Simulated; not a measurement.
RbReO₃: input and output

The input, for the program (plane waves, PAW):

```yaml
crystal:
  lattice:
    - [3.93987656, 0.0, 0.0]
    - [0.0, 3.93987656, 0.0]
    - [0.0, 0.0, 7.87975313]
  atoms:
    - { symbol: Re, position: [0.0, 0.0, 0.0], spin: 2.0 }
    - { symbol: Re, position: [0.0, 0.0, 0.5], spin: 2.0 }
    - { symbol: O, position: [0.5, 0.0, 0.0] }
    - { symbol: O, position: [0.5, 0.0, 0.5] }
    - { symbol: O, position: [0.0, 0.5, 0.0] }
    - { symbol: O, position: [0.0, 0.5, 0.5] }
    - { symbol: O, position: [0.0, 0.0, 0.25] }
    - { symbol: O, position: [0.0, 0.0, 0.75] }
    - { symbol: Rb, position: [0.5, 0.5, 0.25] }
    - { symbol: Rb, position: [0.5, 0.5, 0.75] }
kpoints:
  mp_grid: { grid: [5, 5, 3], shift: [0.0, 0.0, 0.0] }
  band_path:
    path:
      - [0.0, 0.0, 0.0]
      - [0.0, 0.5, 0.0]
      - [0.5, 0.5, 0.0]
      - [0.0, 0.0, 0.0]
      - [0.5, 0.5, 1.0]
      - [0.0, 0.5, 0.0]
    npoints: 10
magnetization:
  spin_polarized: true
scf:
  occupations: { method: fermi_dirac }
  lower_state_search: "off"
  max_iter: 200
hamiltonian:
  pseudopotentials: { kind: paw }
  xc: r2scan
basis:
  ecutwfc: 500
  fft_grid_basis: typed
output:
  forces: true
  stress: true
  eigenvalues: true
  bader: true
  populations: true
  elf: true
  write_potential: true
  volumetric_format: npy
  dos:
    e_range: [-12, 8]
    de: 0.05
    projected: { site_lists: { O: [O], Rb: [Rb], Re: [Re] } }
checkpoint:
  read: saved_state
```

The run starts from an earlier solution of this cell. The state carries no moments; the state need not be the lowest.

Excerpt of what it printed:

```
Magnetization: 0.0000 μB (42.0000 up, 42.0000 down)
Absolute magnetization: 0.0001 μB (∫|ρ↑−ρ↓|, with the PAW one-centre terms)
Spin contamination: 0.0000 ħ² per cell (⟨S²⟩ above its minimum at these occupations)
Per-site moments (μB) at R_I (Å): [(8.652e-6, 0.8126), (8.652e-6, 0.8126), (-2.952e-6, 0.8126), (-2.952e-6, 0.8126), (-2.952e-6, 0.8126), (-2.952e-6, 0.8126), (1.237e-5, 0.8126), (1.237e-5, 0.8126), (-4.016e-8, 1.1492), (-4.016e-8, 1.1492)]
Free energy (F): -31731.4047 eV
Harris-Foulkes:  -31731.4047 eV  (|F-HF|=2.80e-9)
Internal energy: -31731.3449 eV  (E = F + TS)
E sigma→0 (E₀):  -31731.3748 eV
Entropy (-TS):   -0.0599 eV (-5.990 meV/atom)
Fermi energy:    12.5257 eV
--- Per-component energies (eV) ---
  E_band       = -520.1199
  E_kinetic    = 2525.0624
  E_local      = -5308.7876  (includes V_loc(G=0)·N_el)
  E_nonlocal   = 728.3114
  E_hartree    = 1817.1909
  E_xc         = -1462.6081
  E_vxc        = -1613.0299  (∫ρ·V_xc dr)
  E_paw        = -23605.5933  (= ΣΔE_a)
  E_vpaw       = -576.5383  (= ΣTr[D̂ρ^β])
  E_aug_tail   = 0.0060  (compensation charges beyond the density's cutoff)
  E_vtau       = 90.4745  (kinetic-family band-sum trace: ∫τ·v_τ [+ j·A + Jᵃ·Aᵃ] dr)
  E_ewald      = -6423.4991
  E_core_change = -1.4272  (= ΣΔE_core)
  E_smearing   = -0.0599  (= −TS)
--- Stress (GPa, compression-positive) ---
       -0.5957       0.0000       0.0000
        0.0000      -0.5957       0.0000
        0.0000       0.0000      -1.5788
  P = ⅓ Tr σ = -0.9234 GPa (-9.234 kbar)
--- Löwdin populations: 10 sites ---
  site symbol       q [e]    m [muB]
     0     Re     13.4099     0.0000
     1     Re     13.4099     0.0000
     2      O      6.7325     0.0000
     3      O      6.7325     0.0000
     4      O      6.7325     0.0000
     5      O      6.7325     0.0000
     6      O      6.7241     0.0000
     7      O      6.7241     0.0000
     8     Rb      8.1870     0.0000
     9     Rb      8.1870     0.0000
  spilling = 0.0051 (of n_electrons = 84.0000)
--- Bader charges: 10 sites ---
  site symbol  charge [e]  shift [e]    m [muB]
     0     Re      2.5232     0.0005     0.0000
     1     Re      2.5232     0.0005     0.0000
     2      O     -1.1229     0.0002     0.0000
     3      O     -1.1229     0.0002     0.0000
     4      O     -1.1229     0.0002     0.0000
     5      O     -1.1229     0.0002     0.0000
     6      O     -1.1176     0.0002     0.0000
     7      O     -1.1176     0.0002     0.0000
     8     Rb      0.8402     0.0000     0.0000
     9     Rb      0.8402     0.0000     0.0000
```

Total energies depend on the potentials used, so only differences within one code and one set of settings carry meaning.

Origin: a known structure type with other elements, at an estimated volume, so it need not be a known compound. Caveats: the k mesh is coarse if the cell is a metal.

Time and hardware: the run behind this (10 atoms in its input) took 88 s of wall time on 2 threads (processor not recorded). The program was a development build.
